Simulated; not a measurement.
## SiN, single run

input.yaml:

```yaml
crystal:
  lattice:
    - [-0.07161187, 2.09849766, 2.06484774]
    - [2.05546643, -0.02302758, 2.01626346]
    - [2.00407857, 1.99852551, 0.02836028]
  atoms:
    - { symbol: "N", position: [0.484062, 0.514263, 0.499254] }
    - { symbol: Si, position: [0.00753, 0.995761, 0.993142] }
kpoints:
  mp_grid: { grid: [7, 7, 8], shift: [0.0, 0.5, 0.5] }
magnetization:
  spin_polarized: false
scf:
  occupations: { method: fermi_dirac }
  initial_density: { chi_scale: 0.1 }
  mixing: { preconditioner: local_kerker }
hamiltonian:
  pseudopotentials: { kind: paw }
  xc: r2scan
basis:
  ecutwfc: 500
output:
  forces: true
  stress: true
  eigenvalues: true
```

Launch command:

```bash
dft run input.yaml --threads 1 --pin off --max-ram 2560MiB --backend cpu --events-out ev --progress --plain --runs-dir out
```

Origin of the cell: a known structure type with other elements, at an estimated volume, so it need not be a known compound.

The smearing width isn't typed, so it takes its default of 0.1 eV.

Output (shortened):

```
Pseudopotentials: kind: paw
Pseudopotential: N, paw, valence charge 5, recommended cutoff 500 eV (meta_gga), N.paw
Pseudopotential: Si, paw, valence charge 4, recommended cutoff 500 eV (meta_gga), Si.paw
Functional definition: r2SCAN
  exchange = r2scan_x(k0 = k0, k1 = k1, a1 = a1)
  correlation = r2scan_c
Crystal: 2 atoms, lattice volume = 17.223 Å³
Basis set: ecut = 500 eV, 439 PW (Γ), exchange–correlation on 96×96×96 points (64 copies of the dense FFT grid, shifted against one another)
Bands: 9, of which v1, the nominal top of the filled ones, is band 5 counted from 1 (4 counted from 0)
Symmetry: 1 space group operations
Space group: P1 (ITA 1), of the structure as read, at distance tolerance 2.6e-5 Å
[… 7 lines left out …]
Initial density: superposition of atomic densities (chi_scale 0.1, normalization cell, long waves kept (reshape's long-wave potential 0.00 eV rms))
Functional: x = r2scan, c = r2scan; τ floored in thin density (d = 2e-4 eV/Å³)
SCF iter   1: F=—  HF=-1022.762171 eV  Δρ=8.50e-2  dr2=1.42e0  dr2_τ=2.49e-1
SCF iter   2: F=—  HF=-1022.614983 eV  Δρ=3.61e-2  dr2=1.60e-1  dr2_τ=2.68e-2
SCF iter   3: F=—  HF=-1022.670267 eV  Δρ=1.70e-2  dr2=2.61e-2  dr2_τ=1.39e-3
SCF iter   4: F=—  HF=-1022.682786 eV  Δρ=1.48e-3  dr2=3.19e-4  dr2_τ=2.56e-5
SCF iter   5: F=—  HF=-1022.682782 eV  Δρ=3.61e-4  dr2=2.06e-5  dr2_τ=1.06e-6
SCF iter   6: F=—  HF=-1022.682784 eV  Δρ=6.90e-5  dr2=5.38e-7  dr2_τ=2.94e-8
SCF iter   7: F=-1022.682784 eV  HF=-1022.682784 eV  Δρ=1.57e-5  dr2=4.00e-8  dr2_τ=1.51e-9
SCF 1 converged in 7 iterations: F = -1022.682784 eV  dr2 = 4.00e-8
SCF converged after 7 iterations
Free energy (F): -1022.682784 eV
Harris-Foulkes:  -1022.682784 eV  (|F-HF|=1.10e-8)
Internal energy: -1022.660298 eV  (E = F + TS)
E sigma→0 (E₀):  -1022.671541 eV
Entropy (-TS):   -0.022486 eV (-11.243 meV/atom)
Fermi energy:    16.081436 eV
--- Per-component energies (eV) ---
  E_band       = 46.171158
  E_kinetic    = 178.272539
  E_local      = -156.697455  (includes V_loc(G=0)·N_el)
  E_nonlocal   = 70.395828
  E_hartree    = 53.471706
  E_xc         = -114.062748
  E_vxc        = -139.309960  (∫ρ·V_xc dr)
  E_paw        = -647.320356  (= ΣΔE_a)
  E_vpaw       = -20.978605  (= ΣTr[D̂ρ^β])
  E_aug_tail   = 0.000024  (compensation charges beyond the density's cutoff)
  E_vtau       = 7.547659  (kinetic-family band-sum trace: ∫τ·v_τ [+ j·A + Jᵃ·Aᵃ] dr)
  E_ewald      = -406.613839
  E_core_change = -0.105998  (= ΣΔE_core)
  E_smearing   = -0.022486  (= −TS)
  Σ components = -1022.682784   (vs F -1022.682784, Δ=0.00e0)
--- Forces (eV/Å), atoms counted from 1 ---
  atom   1  N      0.299406    -0.246813    -0.060656
  atom   2  Si    -0.299421     0.246823     0.060662
  max |Σ_I F_I| component: 1.50e-5 eV/Å
--- Stress (GPa, compression-positive) ---
       22.367135      -0.250275       0.569951
       -0.250276      24.211569      -0.734656
        0.569951      -0.734657      22.697546
  P = ⅓ Tr σ = 23.0921 GPa (230.921 kbar)
```

Caveats: no moments, though an odd count or open d shells may carry them; the k mesh is coarse if the cell is a metal.

It ran for 3.9 s of wall time on 1 CPU thread(s) of a shared host, from the program's own first density.
